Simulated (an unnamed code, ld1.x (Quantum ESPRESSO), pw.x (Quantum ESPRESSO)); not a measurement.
From atom to crystal: ultrasoft potential for Hf (Z = 72)

* Element: Hf
* Generator: ld1.x (Quantum ESPRESSO) 7.5
* Type: ultrasoft
* Functional: PBE
* Relativity: scalar-relativistic
* Frozen core: [Xe] 4f14
* Valence charge: 4
* Reference configuration: 5d2 6s2 6p0
* Partial waves: 6s (bound): rcut 2.35, rcutus 2.75 bohr; 6s channel at 2.25 Ry: rcut 2.35, rcutus 2.75 bohr; 6p (bound, empty): rcut 2.60, rcutus 3.30 bohr; 6p channel at 1.4 Ry: rcut 2.60, rcutus 3.30 bohr; 5d (bound): rcut 2.50, rcutus 3.05 bohr; 5d channel at 2.45 Ry: rcut 2.50, rcutus 3.05 bohr
* Local potential: all-electron potential smoothed inside 3.05 bohr (lloc = -1)
* Core correction: Bessel-smoothed model core inside 1.45 bohr
* Augmentation charge: PSQ, inside the norm-conserving radii

Atomic tests: cutoffs needed: 10 Ry and 12 Ry (the cutoffs (Ry, on a coarse ladder) from which the occupation-weighted sum of valence levels, in a spherical-Bessel basis at the reference potential, stays within 10 and 1 mRy of its value at 400 Ry); ghost test: no extra level below or beside the all-electron valence levels (s, p, d, f tested) (spherical-Bessel basis up to 400 Ry, 20 bohr box); largest excitation error: -343 meV (all-electron minus pseudo) for 5d1 6s0 6p0, out of 7 test configurations.

Crystal test: bcc Hf in pw.x 7.5, no spin, 13³ k-points, Fermi–Dirac smearing 0.01 Ry, cutoffs 40/320 Ry. The reference is all-electron LAPW (unnamed code) with the same functional, mesh and smearing; V0 and B0 come from Birch–Murnaghan fits to the pressures at five volumes. Errors are pseudo minus all-electron; Δ is the rms difference of the E(V) curves that follow from these fits, minima aligned, over ±6 % about the mean V0. Mesh and smearing are coarse, so the numbers serve the comparison and aren't converged zero-temperature values; the lattice is a test structure that the element need not adopt.

All-electron: a0 = 3.553 Å (V0 = 22.42 Å³/atom), B0 = 98.4 GPa.

**Question.** How far does the potential miss the all-electron equation of state?

**Answer.** mean pressure error (GPa): +5.40. The pressure does not cross zero within the volumes sampled, so no fit is given. The largest radius (3.30 bohr) exceeds half the bond length (2.90 bohr), so the spheres overlap, which is one possible source of error among others. This is a poor potential for the solid.

| V (Å³/atom) | P all-electron (GPa) | P pseudo (GPa) |
| --- | --- | --- |
| 21.255 | 5.72 | 12.01 |
| 21.815 | 2.83 | 8.65 |
| 22.374 | 0.21 | 5.59 |
| 22.933 | -2.14 | 2.82 |
| 23.493 | -4.26 | 0.31 |

**Question.** At the middle volume, how do free energy and pressure move when the wave cutoff is lowered (ecutrho held at 320 Ry)?

**Answer.**

```tsv
cutoff (Ry)	shift of F (meV/atom)	shift of P (GPa)
18	+7.5	-0.21
24	+2.1	+0.01
32	+0.3	+0.00
```

Input at the middle volume:

```
&control
  calculation='scf', prefix='x', pseudo_dir='./', outdir='./tmp', tstress=.true., disk_io='low'
/
&system
  ibrav=0, nat=1, ntyp=1, ecutwfc=40, ecutrho=320, nbnd=9,
  occupations='smearing', smearing='fd', degauss=0.01
/
&electrons
  conv_thr=1e-09, mixing_beta=0.4, electron_maxstep=70
/
ATOMIC_SPECIES
Hf 1.0 Hf.UPF
CELL_PARAMETERS angstrom
  -1.77512067 1.77512067 1.77512067
  1.77512067 -1.77512067 1.77512067
  1.77512067 1.77512067 -1.77512067
ATOMIC_POSITIONS crystal
Hf 0.0000 0.0000 0.0000
K_POINTS automatic
13 13 13 0 0 0
```

```bash
pw.x < Hf.scf.in > Hf.scf.out
```

Lines of the output:

```
Message from routine setup:
     using ibrav=0 with symmetry is DISCOURAGED, use correct ibrav instead
     lattice parameter (alat)  =       5.8102  a.u.
     unit-cell volume          =     150.9872 (a.u.)^3
     number of electrons       =         4.00
     number of Kohn-Sham states=            9
     kinetic-energy cutoff     =      40.0000  Ry
     charge density cutoff     =     320.0000  Ry
     scf convergence threshold =      1.0E-09
     Exchange-correlation= PBE
     number of k points=    84  Fermi-Dirac smearing, width (Ry)=  0.0100
     iteration #  1     ecut=    40.00 Ry     beta= 0.40
     total energy              =     -37.65208735 Ry
     estimated scf accuracy    <       0.00836796 Ry
     iteration #  2     ecut=    40.00 Ry     beta= 0.40
     total energy              =     -37.65148225 Ry
     estimated scf accuracy    <       0.00213313 Ry
     iteration #  3     ecut=    40.00 Ry     beta= 0.40
     total energy              =     -37.65170167 Ry
     estimated scf accuracy    <       0.00001137 Ry
     iteration #  4     ecut=    40.00 Ry     beta= 0.40
     total energy              =     -37.65170803 Ry
     estimated scf accuracy    <       0.00000403 Ry
     iteration #  5     ecut=    40.00 Ry     beta= 0.40
     total energy              =     -37.65170853 Ry
     estimated scf accuracy    <       0.00000002 Ry
     iteration #  6     ecut=    40.00 Ry     beta= 0.40
     total energy              =     -37.65170855 Ry
     estimated scf accuracy    <       0.00000002 Ry
     iteration #  7     ecut=    40.00 Ry     beta= 0.40
     the Fermi energy is     8.6561 ev
!    total energy              =     -37.65170855 Ry
     estimated scf accuracy    <          1.3E-11 Ry
     smearing contrib. (-TS)   =      -0.00891430 Ry
     The total energy is F=E-TS. E is the sum of the following terms:
     one-electron contribution =       5.72761507 Ry
     hartree contribution      =       0.01366060 Ry
     xc contribution           =     -34.70500066 Ry
     ewald contribution        =      -8.67906927 Ry
     convergence has been achieved in   7 iterations
          total   stress  (Ry/bohr**3)                   (kbar)     P=       55.90
```

The run at the middle volume (84 k-points, 7 iterations) took about 5.5 s on one core of a shared host (Neoverse-V2, 32 threads, 247 GiB, load 19).
